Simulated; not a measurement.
**BeSe5: competing structures**

Method: DFT PBE, scalar-relativistic, plane waves, PAW. Settings: cutoff 420 eV, Γ-centred meshes spaced at most about 0.3 Å⁻¹, and about 0.25 Å⁻¹ or finer for metals (2π included), Gaussian smearing. No spin polarisation.

The zero of energy is the elements' standard structures at the same level; no fitted shifts are applied.

Temperature and zero-point effects are left out. Larger cells and other orderings weren't all tried, so the list isn't exhaustive. No dispersion correction is applied, so the spacing and binding between layers, chains or molecules are poorly described (P4/mmm), and this can change margins and order among such cells. Be atoms have no neighbour within bonding distance in P6/mmm at 26.6 Å³/atom, F-43m, so such a cell has in effect fallen apart. The reference form of Se is held partly by dispersion forces, which this level lacks.

Invented guesses were relaxed alike, and ends that match in structure were merged. ΔE counts from the first row. Coordination counts Se atoms around Be (those within 1.25 times the shortest such distance or 1.15 times the sum of covalent radii, 1.27 where that leaves under three; a plus sign parts nearer from farther groups; the shortest distance is added where it exceeds 1.18 times the sum of covalent radii). The ends were matched against large subsets of the Crystallography Open Database and the Materials Project, so a missing match doesn't prove that a structure is unreported.

| # | reached from | type and space group | atoms | Å³/atom | coordination | ΔE (meV/atom) | gap on mesh (eV) | in databases |
| --- | --- | --- | --- | --- | --- | --- | --- | --- |
| 1 | Mg5Sn type (R32), changed on relaxing | R-3m (No. 166) | 6 | 21.2 | Be 6 | 0 | 0.00 | no match |
| 2 | La5Mg type (P-62m) | P-62m (No. 189) | 6 | 20.4 | Be 6 | 130 | 0.00 | no match |
| 3 | Hf5Pb type (P4/mmm) | P4/mmm (No. 123) | 6 | 19.8 | Be 8 from 2.6 Å | 283 | 0.00 | no match |
| 4 | random cell | P6/mmm (No. 191) | 6 | 33.1 | Be 6+18 from 4.6 Å | 435 | 0.00 | no match |
| 5 | SrCu5 type (P6/mmm) | P6/mmm (No. 191) | 6 | 26.6 | Be 18 from 4.0 Å | 637 | 0.00 | no match |
| 6 | Be5Pd type (F-43m) | F-43m (No. 216) | 6 | 21.1 | Be 16 from 3.3 Å | 808 | 0.00 | no match |

The lowest: Space group R-3m (No. 166), trigonal, a = 6.929 Å, c = 9.171 Å. Be has 6 Se at 2.52 Å and 2 Se at 3.19 Å; Se on a site of symmetry 2/m has 2 Be at 2.52 Å and 2 Se at 2.60 Å; Se on a site of symmetry 3m has 3 Se at 2.60 Å, 1 Se at 2.79 Å and 1 Be at 3.19 Å. Its energy over the elements is +0.18 eV/atom. The separate elements lie lower, so it is unstable against them. An observed structure of this formula, if there is one, may be missing.

```
CELL_PARAMETERS angstrom
3.46452 2.00024 3.05707
-3.46452 2.00024 3.05707
0.00000 -4.00049 3.05707
ATOMIC_POSITIONS crystal
Be 0.50000 0.50000 0.50000
Se 0.50000 0.50000 0.00000
Se 0.15183 0.15183 0.15183
Se 0.00000 0.50000 0.50000
Se 0.50000 0.00000 0.50000
Se 0.84816 0.84816 0.84816
```

The second: Space group P-62m (No. 189), hexagonal, a = 6.430 Å, c = 3.418 Å. Be is surrounded by 6 Se at 2.40 Å, 2 Be at 3.42 Å and 6 Se at 3.71 Å; around Se on a site of symmetry -6 lie 6 Se at 2.95 Å, 2 Se at 3.42 Å, 3 Se at 3.71 Å and 3 Be at 3.71 Å; Se on a site of symmetry m2m has 2 Be at 2.40 Å and 6 Se at 2.93–2.95 Å. Counting Se atoms around Be, the first and the second both have Be 6. The first holds Se–Se nets (shortest 2.60 Å); in the second the shortest Se–Se distance is 2.93 Å, near bonding range too. Cells relaxed within their symmetry can be saddle points.

```xyz
6
Lattice="6.4299 0.0000 0.0000 -3.2149 5.5684 0.0000 0.0000 0.0000 3.4182" Properties=species:S:1:pos:R:3 pbc="T T T"
Be    0.0000    0.0000    1.7091
Se    0.0000    3.7123    1.7091
Se   -2.3705    4.1059    0.0000
Se    4.7411    0.0000    0.0000
Se    0.8444    1.4625    0.0000
Se    3.2149    1.8561    1.7091
```

Some structure types and database cells were kept out of the candidates from the start, so a known form may be missing.
